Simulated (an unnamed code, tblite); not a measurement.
## A script for Cd2SO (GFN2-xTB)

These are simulated results from tblite 0.8.0, not measurements. The cell was built from a prototype and was relaxed with r2SCAN in plane waves (unnamed code). It may be hypothetical. All runs are without spin polarisation.

The symmetry is P3m1 (No. 156, trigonal); a = 3.859 Å, c = 6.353 Å in the conventional setting, 20.49 Å³ an atom. Around O lie 4 Cd at 2.18–2.30 Å; around S lie 4 Cd at 2.48–2.54 Å; around Cd lie 1 O at 2.18 Å and 3 S at 2.48 Å; around Cd lie 3 O at 2.30 Å and 1 S at 2.54 Å.

tblite solves periodic systems at the zone centre alone, so the script builds a cluster of 3×3×2 conventional cells (72 atoms), which folds in a coarse mesh of k points.

Input script:

```python
import json
from ase import Atoms
from ase.build import make_supercell
from ase.units import Bohr, GPa, Hartree
from tblite.interface import Calculator

atoms = Atoms(['O', 'S', 'Cd', 'Cd'],
              cell=[[3.859287, -0.0, -0.0], [-1.929643, 3.34224, -0.0], [-0.0, -0.0, 6.353443]],
              scaled_positions=[[0.666667, 0.333333, 0.00493], [0.333333, 0.666667, 0.491444], [0.666667, 0.333333, 0.661358], [0.333333, 0.666667, 0.092268]],
              pbc=True)
cluster = make_supercell(atoms, [[3, 0, 0], [0, 3, 0], [0, 0, 2]])
calc = Calculator('GFN2-xTB', cluster.numbers, cluster.positions / Bohr, lattice=cluster.cell[:] / Bohr, periodic=cluster.pbc)
calc.set('temperature', 0.02 / Hartree)
calc.set('max-iter', 150)
res = calc.singlepoint()
levels = res.get('orbital-energies') * Hartree
nv = round(res.get('orbital-occupations').sum() / 2)
cells = len(cluster) // len(atoms)
out = {'energy_per_cell': res.get('energy') * Hartree / cells, 'homo': levels[nv - 1], 'lumo': levels[nv],
       'stress': (-res.get('virial') * Hartree / cluster.get_volume() / GPa).tolist(), 'charges': res.get('charges')[:len(atoms)].tolist(), 'electrons': 2 * nv / cells}
json.dump(out, open('results.json', 'w'))
for key, value in out.items():
    print(key, value)
```

Command: `python run.py`.

Output:

```
------------------------------------------------------------
  cycle        total energy    energy error   density error
------------------------------------------------------------
      1     -140.5371231887  -1.4078155E+02   5.3297214E-01
      2     -154.5674352782  -1.4030312E+01   1.4901775E-01
      3     -154.8967900860  -3.2935481E-01   8.4541941E-02
      4     -155.0386039950  -1.4181391E-01   6.3960340E-02
      5     -155.2498628219  -2.1125883E-01   4.6622331E-02
      6     -155.2782920091  -2.8429187E-02   4.6916486E-02
      7     -155.1883602855   8.9931724E-02   3.5079879E-02
      8     -155.2041679635  -1.5807678E-02   3.1111392E-02
      9     -155.1942582807   9.9096828E-03   3.2595904E-02
     10     -155.2597127286  -6.5454448E-02   1.4404685E-02
     11     -155.2786649784  -1.8952250E-02   9.3272225E-03
     12     -155.2798285671  -1.1635887E-03   6.0861432E-03
     13     -155.2786681992   1.1603679E-03   5.3830785E-03
     14     -155.2795541813  -8.8598207E-04   5.0838423E-03
     15     -155.2770374256   2.5167557E-03   5.2533472E-03
     16     -155.2802610602  -3.2236346E-03   2.5293575E-03
     17     -155.2810236557  -7.6259558E-04   1.1016031E-03
     18     -155.2807713300   2.5232575E-04   1.5373814E-03
     19     -155.2811046790  -3.3334903E-04   2.3402630E-04
     20     -155.2811100460  -5.3670101E-06   1.2058147E-04
     21     -155.2811069093   3.1366901E-06   1.8313912E-04
     22     -155.2811077143  -8.0495954E-07   1.6761051E-04
     23     -155.2811053926   2.3217266E-06   2.0535433E-04
     24     -155.2811109166  -5.5240392E-06   7.7087255E-05
     25     -155.2811117483  -8.3165574E-07   2.1242622E-05
     26     -155.2811117034   4.4836298E-08   2.5349707E-05
     27     -155.2811117179  -1.4456560E-08   2.3131007E-05
     28     -155.2811117908  -7.2913110E-08   7.2474496E-06
------------------------------------------------------------

energy_per_cell -234.74523751292614
homo -11.631602619192682
lumo -11.631601930782516
stress [[2.7104845779007327, 5.244262779317704e-05, -2.003628415269828e-05], [5.2442627793189806e-05, 2.710513284075881, 1.3647700831869736e-05], [-2.003628415261517e-05, 1.3647700831787821e-05, 1.2642617524532789]]
charges [-0.6025379980078485, -0.40307296897090245, 0.48195237578766126, 0.5236198879423688]
electrons 16.0
```

The cycle table is in hartree for the whole cluster, and the lines after it are in eV (the energy for one cell). The printed stress is in GPa and positive in compression, and the pressure is its mean diagonal.

GFN2-xTB gives no gap at the points read. On the same cell, plane-wave PBE (unnamed code, 12×12×4 k points and the special points) gives no gap (an overlap of 0.01 eV at the points read) and r2SCAN no gap at the points read; on shared hosts these took about 19 and 46 core-seconds on the 4-atom cell.

The same script was run on cells scaled at fixed shape and fractional coordinates:

```
volume (Å³/atom)  energy (meV/atom)  pressure (GPa, positive in compression)  gap (eV)
           18.03               73.2                                     7.81      0.00
           19.26               25.9                                     4.63      0.00
           20.49                0.0                                     2.23      0.00
           21.72               -8.8                                     0.17      0.00
           22.95               -3.6                                    -1.49      0.00
```

A Birch-Murnaghan fit puts the minimum at 21.83 Å³/atom, 6.6 % above the given cell, with a bulk modulus of 31.5 GPa at fixed shape.

xTB was fitted mostly to molecules, and a small cluster samples few k points, so gaps, pressures and kinks along a curve can be far from a solid's.

Spin-orbit coupling is left out.
